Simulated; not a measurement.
The calculation used DFT PBE, scalar-relativistic, plane waves, PAW. Settings: cutoff 420 eV, Γ-centred meshes spaced at most about 0.3 Å⁻¹, and about 0.25 Å⁻¹ or finer for metals (2π included), Gaussian smearing. No spin polarisation in the final relaxations.

Temperature and zero-point effects are left out.

Two forms of W2N were relaxed alike.

A.

```
CELL_PARAMETERS angstrom
1.44883 0.83648 5.04985
-1.44883 0.83648 5.04985
0.00000 -1.67296 5.04985
ATOMIC_POSITIONS crystal
W 0.25820 0.25820 0.25820
W 0.74180 0.74180 0.74180
N 0.50000 0.50000 0.50000
```

B.

```
CELL_PARAMETERS angstrom
2.82073 0.00000 0.00000
-1.41036 2.44282 0.00000
0.00000 0.00000 5.37900
ATOMIC_POSITIONS crystal
W 0.33333 0.66667 0.76915
W 0.66667 0.33333 0.23085
N 0.00000 0.00000 0.50000
```

Task: Which form is favoured at zero pressure, and by what margin per atom?

Result: A is lower, by 173 meV/atom. A has the anti-cadmium chloride type, space group R-3m (No. 166), 12.2 Å³/atom and no gap on its mesh; B has the anti-cadmium iodide type, space group P-3m1 (No. 164), 12.4 Å³/atom and no gap. Counting N atoms around W (those within 1.25 times the shortest such distance or 1.15 times the sum of covalent radii, 1.27 where that leaves under three), A and B both have W 3. Both come from invented guesses.

Spin–orbit coupling, which can matter for W, is left out. A magnetic state wasn't ruled out in cells without spin, among them P-3m1. Cells relaxed within their symmetry can be saddle points. The R-3m cell of W2N came from shaking the P-3m1 one.

Time and hardware: of two of the runs behind this (PBE cell relaxation; inputs of 3 atoms), the shorter needed 2.7 min of wall time and the longer 3.9 min, on one thread of AMD EPYC (Zen 3). Launch command: `dft run input.yaml --threads 1 --pin off --max-ram 2560MiB --backend cpu --events-out ev --progress --plain --runs-dir out`. The hosts were shared with other jobs. The program was a development build.
